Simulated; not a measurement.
Computed with an electronic-structure code, DFT PBE, scalar-relativistic, plane waves, PAW. Cutoff 420 eV, Γ-centred meshes of about 0.25 Å⁻¹ or finer for metals and 0.3 Å⁻¹ for insulators (2π included), Gaussian smearing. No spin polarisation.

Relaxed structures of Ge2RuW4, with energies over the first row. Coordination counts Ru or W atoms around Ge (for each partner element, those within 1.25 times its shortest distance or 1.15 times the sum of covalent radii, where it is the nearest in units of that sum or under 1.3).

```csv
#,form,sites,V (Å³/atom),coordination,ΔE (meV/atom)
1,Cmmm,"Ge 4e; Ru 2b; W 4k, 4j",15.3,Ge 10,0
2,P-4m2,"Ge 2g; Ru 1c; W 2g, 1b, 1a",16.6,Ge 12,11
```

A further structure, relaxed alike:

```cif
data_structure
_symmetry_space_group_name_H-M 'R-3m:H'
_symmetry_Int_Tables_number 166
_cell_length_a 4.3943
_cell_length_b 4.3943
_cell_length_c 19.2936
_cell_angle_alpha 90.000
_cell_angle_beta 90.000
_cell_angle_gamma 120.000
_cell_volume 322.65
loop_
_atom_site_label
_atom_site_type_symbol
_atom_site_symmetry_multiplicity
_atom_site_Wyckoff_symbol
_atom_site_fract_x
_atom_site_fract_y
_atom_site_fract_z
_atom_site_occupancy
Ge1 Ge 6 c 0.33333 0.66667 0.95219 1
Ru1 Ru 3 a 0.00000 0.00000 0.00000 1
W1 W 6 c 0.66667 0.33333 0.90259 1
W2 W 6 c 0.33333 0.66667 0.80972 1
```

Question: Place it among the others.

Answer: It is the lowest, 121 meV/atom below row 1, with space group R-3m (No. 166) and 15.4 Å³/atom. Counting Ru or W atoms around Ge, this cell has Ge 11 and row 1 has Ge 10. Row 1 holds Ge–Ge chains (shortest 2.52 Å); in this cell the shortest Ge–Ge distance is 3.14 Å. Ge is surrounded by 3 Ru at 2.70 Å, 5 W at 2.71–2.80 Å, 3 W at 3.13 Å and 3 Ge at 3.14 Å; Ru is surrounded by 6 Ge at 2.70 Å, 2 W at 2.76 Å and 6 W at 3.16 Å; around W on its first site lie 4 W at 2.67–2.69 Å, 4 Ge at 2.71–2.80 Å, 3 W at 3.11 Å and 3 Ru at 3.16 Å; around W on its second site lie 6 W at 2.69–2.70 Å, 1 Ge at 2.75 Å, 1 Ru at 2.76 Å, 3 W at 3.11 Å and 3 Ge at 3.13 Å.

Even the lowest cell shown lies +0.12 eV/atom against the elements' standard structures at this level. For metals, differences of a few meV/atom aren't resolved. Spin–orbit coupling, which can matter for W, is left out. Trial moments fell under 0.15 μB along the way in R-3m, Cmmm and P-4m2; another start might hold them. With atoms moved at random, the further cell came back, yet its phonons dip to 23i cm⁻¹, so its stability is open. Other cells relaxed within their symmetry can be saddle points. Some candidate types were left out of the draw beforehand, so a known form may be missing.

Wall-clock times, where recorded: PBE single point (3 runs, 7 atoms), 28 to 45 s each on one thread; PBE cell relaxation (3 runs, 7 atoms), 2.3 to 4.3 min each on one thread; PBE phonon run, 52 min on 3 threads. They ran on Intel Xeon at 2.7 GHz. Launch command of the longest: `dft run input.yaml --threads 3 --pin off --max-ram 7680MiB --backend cpu --events-out ev --progress --plain --runs-dir out`. This isn't a like-for-like benchmark. The hosts were shared, so the times are rough. The program was a development build.
